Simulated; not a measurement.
Theory: DFT PBE, scalar-relativistic, plane waves, PAW. All cells share a 420 eV cutoff and Γ-centred k meshes spaced at most about 0.3 Å⁻¹ (about 0.25 or finer for metals, 2π included). No spin polarisation.

Temperature and zero-point effects are left out.

Task: Which of these relaxed structures of Be₃TeO₂ is the lowest in energy?
A.

```xyz
6
Lattice="5.3355 0.0000 0.0000 0.0000 5.3355 0.0000 0.0000 0.0000 5.5358" Properties=species:S:1:pos:R:3 pbc="T T T"
Be    2.6677    2.6677    1.3899
Be    2.6677    2.6677    4.1459
Be    0.0000    0.0000    0.0000
Te    0.0000    0.0000    2.7679
O     2.6677    2.6677    0.0000
O     2.6677    2.6677    2.7679
```

B.

```xyz
6
Lattice="5.4043 0.0000 0.0000 -2.7021 4.6802 0.0000 0.0000 0.0000 5.7635" Properties=species:S:1:pos:R:3 pbc="T T T"
Be    2.7021    0.0000    2.8818
Be   -1.3511    2.3401    2.8818
Be    1.3511    2.3401    2.8818
Te    0.0000    0.0000    2.8818
O     0.0000    3.1202    2.8818
O     2.7021    1.5601    2.8818
```

Result: B. The other, A, lies 0.68 eV/atom higher. Forms: B P6/mmm; A P4/mmm. Counting O or Te atoms around Be (for each partner element, those within 1.25 times its shortest distance or 1.15 times the sum of covalent radii, where it is the nearest in units of that sum or under 1.3; a plus sign parts groups by distance over the sum of covalent radii; the shortest distance is added where it exceeds 1.18 times the sum of covalent radii; a slash parts the counts of unlike sites): B has Be 2+2; A has Be 2/2 from 2.8 Å. Both come from invented guesses.

Weakly bound directions are ill-defined at this level, which has no dispersion term (P6/mmm, P4/mmm), and this can change margins and order among such cells. These runs have no spin–orbit coupling, which can matter for Te. Cells relaxed within their symmetry can be saddle points. Some candidate types were left out of the draw beforehand, so a known form may be missing.
